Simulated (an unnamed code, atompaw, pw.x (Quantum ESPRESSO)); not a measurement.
# pw.x on bcc H: one setting changed

Potential: PAW, atompaw 4.2.0.5, PBE; core none, reference 1s1; waves: 1s (bound): rc 1.30 bohr; 1s channel at 0.25 Ry: rc 1.30 bohr; 2p channel at 0.5 Ry: rc 1.30 bohr; local part: bessel scheme, radius 1.20 bohr; core correction: none; augmentation: sinc compensation charge, radius 1.15 bohr; PAW radius 1.30 bohr; waves and projectors: custom rrkj gramschmidtortho.

The reference run (k-mesh 18³, cutoffs 40/400 Ry, Fermi–Dirac 0.01 Ry, mixing_beta 0.4, conv_thr 1e-9, no spin) gives -1.79 GPa at 3.033 Å³/atom, where all-electron LAPW gives -2.27 GPa. This run, with its own iteration cap, changes ecutrho/ecutwfc to 1, a wrong or extreme entry chosen on purpose.

```
&control
  calculation='scf', prefix='x', pseudo_dir='./', outdir='./tmp', tstress=.true., disk_io='none'
/
&system
  ibrav=0, nat=1, ntyp=1, ecutwfc=40, ecutrho=40, nbnd=7,
  occupations='smearing', smearing='fd', degauss=0.01
/
&electrons
  conv_thr=1e-09, mixing_beta=0.4, electron_maxstep=70
/
ATOMIC_SPECIES
H 1.0 H.UPF
CELL_PARAMETERS angstrom
  -0.91187954 0.91187954 0.91187954
  0.91187954 -0.91187954 0.91187954
  0.91187954 0.91187954 -0.91187954
ATOMIC_POSITIONS crystal
H 0.0000 0.0000 0.0000
K_POINTS automatic
18 18 18 0 0 0
```

```bash
pw.x < H.scf.in > H.scf.out
```

How does the run end?

It stops with "set_cutoff: ecutrho <= ecutwfc?!?".

```
Error in routine set_cutoff (1):
     ecutrho <= ecutwfc?!?
```

The run took about 0.5 s on one core of a shared host (Intel(R) Xeon(R) 6975P-C, 192 threads, 378 GiB, load 60).

The version of Quantum ESPRESSO was 7.5.
